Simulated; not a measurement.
# Calculated with an electronic-structure code: HBr, single run

Launch command:

```bash
dft run input.yaml --threads 1 --pin off --max-ram 2560MiB --backend cpu --events-out ev --progress --plain --runs-dir out
```

Input:

```yaml
crystal:
  lattice:
    - [-2.76481102, 0.02522203, 2.79717066]
    - [2.95290576, -0.08297962, 2.98526641]
    - [-0.10820066, 5.62155142, -0.05775759]
  atoms:
    - { symbol: H, position: [0.980265, 0.983437, 0.026606] }
    - { symbol: H, position: [0.519983, 0.51775, 0.516382] }
    - { symbol: Br, position: [0.970067, 0.987511, 0.517062] }
    - { symbol: Br, position: [0.47745, 0.504403, 0.005697] }
kpoints:
  mp_grid: { grid: [5, 4, 3], shift: [0.5, 0.5, 0.0] }
magnetization:
  spin_polarized: false
scf:
  occupations: { method: fermi_dirac }
  initial_density: { chi_scale: 0.0 }
hamiltonian:
  pseudopotentials: { kind: paw }
  xc: r2scan
basis:
  ecutwfc: 500
  xc_grid: 2
output:
  forces: true
  stress: true
  eigenvalues: true
```

Origin of the cell: a known structure type with other elements, at an estimated volume, so it need not be a known compound.

The smearing width isn't typed, so it takes its default of 0.1 eV.

Output (shortened):

```
Pseudopotentials: kind: paw
Pseudopotential: H, paw, valence charge 1, recommended cutoff 500 eV (meta_gga), H.paw
Pseudopotential: Br, paw, valence charge 7, recommended cutoff 500 eV (meta_gga), Br.paw
Functional definition: r2SCAN
  exchange = r2scan_x(k0 = k0, k1 = k1, a1 = a1)
  correlation = r2scan_c
Crystal: 4 atoms, lattice volume = 92.789 Å³
Basis set: ecut = 500 eV, 2371 PW (Γ), exchange–correlation on 60×64×90 points (8 copies of the dense FFT grid, shifted against one another)
Bands: 12, of which v1, the nominal top of the filled ones, is band 8 counted from 1 (7 counted from 0)
Symmetry: 1 space group operations
Space group: P1 (ITA 1), of the structure as read, at distance tolerance 4.5e-5 Å
[… 6 lines left out …]
Initial density: superposition of atomic densities (chi_scale 0, normalization cell), built separately for each of the 4 bonded fragments (scf.initial_density.interfragment_charge_transfer: auto; […]
Functional: x = r2scan, c = r2scan; τ floored in thin density (d = 2e-4 eV/Å³)
SCF iter   1: F=—  HF=-5613.083683 eV  Δρ=4.12e-2  dr2=2.41e0  dr2_τ=2.78e-2
SCF iter   2: F=—  HF=-5612.908905 eV  Δρ=2.69e-2  dr2=1.30e0  dr2_τ=5.71e-2
SCF iter   3: F=—  HF=-5612.647851 eV  Δρ=6.68e-3  dr2=4.03e-2  dr2_τ=8.56e-4
SCF iter   4: F=—  HF=-5612.676381 eV  Δρ=7.44e-3  dr2=1.78e-1  dr2_τ=5.38e-3
SCF iter   5: F=—  HF=-5612.649757 eV  Δρ=9.53e-4  dr2=1.72e-3  dr2_τ=1.57e-5
SCF iter   6: F=—  HF=-5612.649492 eV  Δρ=4.15e-4  dr2=2.84e-4  dr2_τ=3.47e-6
SCF iter   7: F=—  HF=-5612.649454 eV  Δρ=1.33e-4  dr2=1.83e-5  dr2_τ=7.47e-7
SCF iter   8: F=—  HF=-5612.649470 eV  Δρ=3.63e-5  dr2=1.31e-6  dr2_τ=2.73e-8
SCF iter   9: F=-5612.649471 eV  HF=-5612.649471 eV  Δρ=5.19e-6  dr2=2.31e-8  dr2_τ=1.19e-9
SCF 1 converged in 9 iterations: F = -5612.649471 eV  dr2 = 2.31e-8
SCF converged after 9 iterations
Free energy (F): -5612.649471 eV
Harris-Foulkes:  -5612.649471 eV  (|F-HF|=2.24e-8)
Internal energy: -5612.608425 eV  (E = F + TS)
E sigma→0 (E₀):  -5612.628948 eV
Entropy (-TS):   -0.041046 eV (-10.262 meV/atom)
Fermi energy:    -0.536373 eV
--- Per-component energies (eV) ---
  E_band       = -80.835269
  E_kinetic    = 276.962615
  E_local      = -478.077804  (includes V_loc(G=0)·N_el)
  E_nonlocal   = 140.459770
  E_hartree    = 115.040895
  E_xc         = -508.854743
  E_vxc        = -240.445262  (∫ρ·V_xc dr)
  E_paw        = -4541.314769  (= ΣΔE_a)
  E_vpaw       = -22.541227  (= ΣTr[D̂ρ^β])
  E_aug_tail   = -0.000426  (compensation charges beyond the density's cutoff)
  E_vtau       = 12.725716  (kinetic-family band-sum trace: ∫τ·v_τ [+ j·A + Jᵃ·Aᵃ] dr)
  E_ewald      = -616.507575
  E_core_change = -0.316387  (= ΣΔE_core)
  E_smearing   = -0.041046  (= −TS)
  Σ components = -5612.649471   (vs F -5612.649471, Δ=0.00e0)
--- Forces (eV/Å), atoms counted from 1 ---
  atom   1  H     -0.277108     0.222823    -0.186982
  atom   2  H     -0.106271     0.256155     0.710218
  atom   3  Br     0.145104    -0.312632    -0.668627
  atom   4  Br     0.238084    -0.166556     0.145454
  max |Σ_I F_I| component: 2.09e-4 eV/Å
--- Stress (GPa, compression-positive) ---
       -7.385473       0.539535      -1.029039
        0.539535      -8.877708       0.304667
       -1.029039       0.304667      -7.893140
  P = ⅓ Tr σ = -8.0521 GPa (-80.521 kbar)
```

Caveats: the k mesh is coarse if the cell is a metal.

Time: 9.1 s on 1 thread of Intel(R) Xeon(R) Platinum 8259CL CPU @ 2.50GHz (Skylake/Cascade Lake) (shared host), peak memory 0.41 GiB, from the program's own first density.
